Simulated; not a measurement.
## ScW3: before and after

Level of theory: DFT PBE, scalar-relativistic, plane waves, PAW. Settings: cutoff 420 eV, Γ-centred meshes no coarser than 0.19 Å⁻¹ for metals and 0.3 Å⁻¹ for insulators (2π included), Gaussian smearing.

The start was the Cu3Au (L1_2) type (Pm-3m, No. 221), relaxed within its symmetry. A cell of 8 atoms (2 times the primitive one) was then disturbed at random, relaxed without symmetry and relaxed once more on a fine mesh. For metals, differences of a few meV/atom aren't resolved. Spin–orbit coupling is left out.

Before:

```
Sc W
1.0
     4.11146    0.00000    0.00000
     0.00000    4.11146    0.00000
     0.00000    0.00000    4.11146
Sc W
1 3
Cartesian
  0.0000 0.0000 0.0000
  0.0000 2.0557 2.0557
  2.0557 0.0000 2.0557
  2.0557 2.0557 0.0000
```

After:

```
Sc W
1.0
     4.64147    0.00000    0.00000
     0.00000    4.64147    0.00000
     0.00000    0.00000    3.12948
Sc W
1 3
Cartesian
  0.0000 0.0000 0.0000
  2.3207 2.3207 0.0000
  2.3207 0.0000 1.5647
  0.0000 2.3207 1.5647
```

Q: Is this a distortion of the same structure or a reconstruction, and what lowers the energy?

A: A distortion: the Sc–W network is kept, and Pm-3m (No. 221) becomes P4/mmm (No. 123). Sc–Sc bonds form, at 3.13 Å where the closest pair was 4.11 Å apart; each W has on average 10 W contacts in place of 8, longer on average (2.91 → 2.99 Å).

Q: What does it gain?

A: 297 meV/atom, with the volume going from 17.38 to 16.85 Å³/atom. Against the elements the energy goes from 0.58 to 0.28 eV/atom, so the compound stays hypothetical.

Cost: 4 runs of about 7.5 core-minutes in all, on Intel Xeon 6975P-C (Granite Rapids) (shared hosts).